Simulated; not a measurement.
## What DFT gives for HfGe

```
Ge Hf
1.0
    -0.17441    2.58800    2.64888
     2.57230   -0.11890    2.59336
     2.62620    2.58639   -0.17280
Ge Hf
1 1
Cartesian
  2.4141 2.2119 2.5750
  5.0986 2.4182 2.3876
```

Single point with PBE, no spin polarisation. Cutoff 420 eV, PAW datasets, 6×6×6 (shifted by 0.5, 0, 0.5 steps) k mesh, fermi-dirac filling (width 0.1 eV).

Forces: The largest is on Hf2 (and as large on other atoms): 3.80 eV/Å, components (0.13, -3.73, 0.71). It makes 169° with the line to a nearest neighbour, Ge1 at 2.38 Å, pointing away from it.
Formation energy: -0.31 eV an atom against the elements' usual phases (free molecules for gases, crystals otherwise, with no correction for O₂ or N₂), so it is bound against them; other compounds may still compete. Relaxing would lower it.
Electronic structure: It is a metal, with about 0.11 states/eV a cell as the mean within 0.25 eV of the Fermi level, mostly Hf d (71 %) and Ge p (26 %).
Stress: The pressure is 10.6 GPa (compression positive), so with the atoms held at these fractions the cell would first expand; the forces are large, so a full relaxation may end otherwise. The principal stresses 1.1, 6.0, 24.8 GPa differ, so its shape would change too.

Origin: a cell with some sites substituted, so it need not be a known compound. Caveats: the k mesh is coarse if the cell is a metal; atoms or cell far from equilibrium.

Run time: the run behind this (2 atoms in its input) took 32 s of wall time on 2 threads (processor not recorded). The program was a development build.
